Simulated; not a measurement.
**Structure search: one SnP₄ candidate**

All numbers below come from an electronic-structure code, DFT PBE, scalar-relativistic, plane waves, PAW. Cutoff 420 eV, Gaussian smearing, Γ-centred meshes. Cell and atoms relax first on a coarse mesh, the cell is then made exact in the group found at 0.06 to 0.08 Å, and last on a converged mesh; the steps can't lower the symmetry of their start. No spin polarisation.

This trial cell of SnP₄ was written down by chemical analogy (P-3m1, No. 164). Its size is a guess.

```
CELL_PARAMETERS angstrom
3.60000 0.00000 0.00000
-1.80000 3.11769 0.00000
0.00000 0.00000 9.20000
ATOMIC_POSITIONS crystal
Sn 0.00000 0.00000 0.00000
P 0.33333 0.66667 0.20000
P 0.66667 0.33333 0.31000
P 0.66667 0.33333 0.80000
P 0.33333 0.66667 0.69000
```

The zero of energy is the elements' standard structures at the same level; no fitted shifts are applied. The references include grey tin and black phosphorus.

Q: Where does the relaxation end?

A: The symmetry stays P-3m1 (No. 164). The volume per atom grows by 8.4 %, from 20.7 to 22.4 Å³. The shortest distance goes from 2.31 Å (P–P) to 2.27 Å (P–P). The ratio c/a of the conventional cell changes by a factor of 1.42. Conventional cell: a = 3.292 Å, c = 11.922 Å. Sn has 6 P at 3.28 Å and 6 Sn at 3.29 Å; P on its first site is surrounded by 3 P at 2.27 Å, 3 Sn at 3.28 Å and 6 P at 3.29 Å; around P on its second site lie 3 P at 2.27 Å.

Space group P-3m1 (No. 164). a = 3.292 Å, b = 3.292 Å, c = 11.922 Å, α = 90.00°, β = 90.00°, γ = 120.00°
```json
{"atom": "Sn", "site": "1a", "symmetry": "-3m.", "x": "0.0000", "y": "0.0000", "z": "0.0000"}
{"atom": "P", "site": "2d", "symmetry": "3m.", "x": "0.3333", "y": "0.6667", "z": "0.2240"}
{"atom": "P", "site": "2d", "symmetry": "3m.", "x": "0.6667", "y": "0.3333", "z": "0.3284"}
```

Q: Give its energy and gap.

A: The energy over the elements is +0.06 eV/atom. The gap on the 12×12×4 mesh of the 5-atom cell is 0 eV (a metal).

A positive value: parting into the elements would lower its energy.

The last run used Gaussian smearing of 0.10 eV. No dispersion correction is applied, so the spacing and binding between layers, chains or molecules are poorly described. The reference form of P is held partly by dispersion forces, which this level lacks. A structure relaxed within its symmetry needn't be a true minimum. Another cell of the same search, in P-1, lies 52 meV/atom lower, so this cell isn't the stable form at this level.

Time and hardware: 4 of the runs behind this (PBE cell relaxation; inputs of 5 to 10 atoms) needed 51 s to 19 min of wall time each, on one thread of Intel Xeon at 2.5 GHz (Skylake/Cascade Lake). Launch command: `dft run input.yaml --threads 1 --pin off --max-ram 2560MiB --backend cpu --events-out ev --progress --plain --runs-dir out`. The hosts were shared, and the program was a development build.
